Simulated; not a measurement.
TePd:

```
CELL_PARAMETERS angstrom
3.63109 0.00000 0.00000
0.00000 3.63109 0.00000
0.00000 0.00000 3.63109
ATOMIC_POSITIONS crystal
Pd 0.00000 0.00000 0.00000
Te 0.50000 0.50000 0.50000
```

Measurements of this composition are mostly on another form, of space group No. 194.

Base run:

```yaml
Program: an electronic-structure code
Functional: LDA
Potentials_or_basis: built-in PAW
Cutoff: 420 eV
Density_cutoff: 1680 eV
k_mesh: 7 × 7 × 7
Occupations: fermi-dirac, width 0.05 eV
Spin: no spin polarisation
Hubbard_terms: Pd d U = 8 eV
```

Its results: band gap on the k mesh none (metal or under the smearing width); pressure -15.1 GPa.

The run is repeated on the same cell with these changes: hubbard terms from Pd d U = 8 eV to Pd d U = 5 eV. What comes out?

Band gap on the k mesh none (metal or under the smearing width); pressure -16.0 GPa.

Caveats: U without spin polarisation on a metal has little footing; the PAW data sets come from PBE, with cores solved anew for the run's functional, which leaves a small shift of forces and pressure; the U is typed as a test and isn't derived for this compound; the density of states is complete only up to the lowest level of the last band computed.

Not every run made on this cell is shown here.

Of two timed runs behind this (inputs of 2 atoms), the shorter took 3.4 s of wall time and the longer 3.6 s, on 2 threads of Intel Xeon Platinum 8259CL (Skylake/Cascade Lake). Launch command: `dft run input.yaml --threads 2 --pin off --max-ram 5632MiB --backend cpu --events-out ev --progress --plain --runs-dir out`. The hosts were shared, and the program was a development build.
